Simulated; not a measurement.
An input:

```yaml
crystal:
  lattice:
    - [0.0, 2.4080906949, 2.4080906949]
    - [2.4080906949, 0.0, 2.4080906949]
    - [2.4080906949, 2.4080906949, 0.0]
  atoms:
    - { symbol: Ce, position: [0.0, 0.0, 0.0] }
hamiltonian:
  xc: revpbe
  pseudopotentials:
    kind: paw
    paw:
      Ce: "pseudopotentials/Ce.paw"
basis:
  ecutwfc: 420
  fft_grid_basis: typed
kpoints:
  mp_grid: { grid: [15, 15, 15], shift: [0, 0, 0] }
magnetization:
  spin_polarized: false
scf:
  occupations: { method: fermi_dirac, width: 0.1 }
```

Output

```
band count auto-derived: 16 (N_el = 12.0; filled up to band 6; 10 by the electrons, moments and atoms)
Engine: dft, x86_64-unknown-linux-gnu
Pseudopotentials: kind: paw
Pseudopotential: Ce, paw, valence charge 12, recommended cutoff 420 eV (normal) 
Functional definition: revPBE
  parameter kappa = 1.245
  parameter beta = 0.06672455060314922
  exchange = pbe_x(kappa = kappa, mu = beta*pi^2/3)
  correlation = pbe_c(beta = beta)
Crystal: 1 atoms, lattice volume = 27.929 Å³
Basis set: ecut = 420 eV, 537 PW (Γ)
Bands: 16, of which v1, the nominal top of the filled ones, is band 6 counted from 1 (5 counted from 0)
Symmetry: 48 space group operations
Space group: Fm-3m (ITA 225), of the structure as read, at distance tolerance 3.0e-5 Å
k-points: 120 of 3375
Non-local potential: Ce, projectors of the file, l = 0: 3, l = 1: 2, l = 2: 2, l = 3: 3
PAW form: soft (Blöchl's): semilocal exchange-correlation on the pseudo side does not see the compensation charge
PAW frozen core: Ce, regenerated for the run's functional, and the local potential with it (the file was generated under x = pbe(κ = 0.804, μ = 0.2195149727645171), c = pbe(β = 0.06672455060314922))
PAW one-centre angular grid: Ce, 590 points (default); XC on 64 Gauss nodes
Initial density: superposition of atomic densities (neutral atoms: chi_scale 0, normalization atom), corrected by the library's trained network
Initial wavefunctions: pseudopotential atomic-orbital guess
Functional: x = revpbe(κ = 1.245, μ = 0.2195149727645171), c = pbe(β = 0.06672455060314922)
SCF iter   1: F=—  HF=-6582.546924 eV  |F-HF|=—  |Δ(HF+E_count)|=         —  Δρ=7.82e-3  dr2=8.22e-3  ethr=1.77e-3  ⟨swp⟩=5.5  Hψ=10555  notcnv=0
SCF iter   2: F=—  HF=-6582.551503 eV  |F-HF|=—  |Δ(HF+E_count)|=   4.58e-3  Δρ=4.70e-3  dr2=3.18e-3  ethr=6.85e-5  ⟨swp⟩=1.0  Hψ=2880  notcnv=0
SCF iter   3: F=—  HF=-6582.553640 eV  |F-HF|=—  |Δ(HF+E_count)|=   2.14e-3  Δρ=3.75e-4  dr2=3.96e-5  ethr=2.65e-5  ⟨swp⟩=1.1  Hψ=1936  notcnv=0
SCF iter   4: F=—  HF=-6582.553641 eV  |F-HF|=—  |Δ(HF+E_count)|=   8.65e-7  Δρ=4.03e-5  dr2=2.50e-7  ethr=3.30e-7  ⟨swp⟩=2.6  Hψ=2488  notcnv=0
iter 5 did not close the SCF: its close was put off for the readings that it lacked (scf_convergence_deferred on its scf_iter line)
SCF iter   5: F=-6582.553640 eV  HF=-6582.553640 eV  |F-HF|=3.48e-8  |Δ(HF+E_count)|=   2.16e-7  Δρ=1.46e-5  dr2=3.86e-8  ethr=2.08e-9  ⟨swp⟩=2.1  Hψ=3193  notcnv=0
SCF iter   6: F=-6582.553640 eV  HF=-6582.553640 eV  |F-HF|=9.93e-9  |Δ(HF+E_count)|=   2.29e-9  Δρ=7.85e-6  dr2=1.36e-8  ethr=3.22e-10  ⟨swp⟩=1.3  Hψ=5243  notcnv=0
SCF 1 converged in 6 iterations: F = -6582.553640 eV  dr2 = 1.36e-8
SCF converged after 6 iterations
Free energy (F): -6582.553640 eV
Harris-Foulkes:  -6582.553640 eV  (|F-HF|=9.93e-9)
Internal energy: -6582.446975 eV  (E = F + TS)
E sigma→0 (E₀):  -6582.500308 eV
Entropy (-TS):   -0.106665 eV (-106.665 meV/atom)
Fermi energy:    15.487679 eV
--- Per-component energies (eV) ---
  E_band       = 10.642146
  E_kinetic    = 372.852677
  E_local      = -326.894848  (includes V_loc(G=0)·N_el)
  E_nonlocal   = -41.622654
  E_hartree    = 109.536167
  E_xc         = -224.017973
  E_vxc        = -248.666779  (∫ρ·V_xc dr)
  E_paw        = -5485.270669  (= ΣΔE_a)
  E_vpaw       = 35.899587  (= ΣTr[D̂ρ^β])
  E_aug_tail   = 0.000000  (compensation charges beyond the density's cutoff)
  E_ewald      = -986.978600
  E_core_change = -0.051075  (= ΣΔE_core)
  E_smearing   = -0.106665  (= −TS)
  E_closure    = 0.000000  (closes the sum)
  Σ components = -6582.553640   (vs F -6582.553640, Δ=0.00e0)
```

With an open f shell the SCF can settle in more than one state.

The run behind this needed 0.91 s on 4 threads (processor not recorded). The program was a development build.
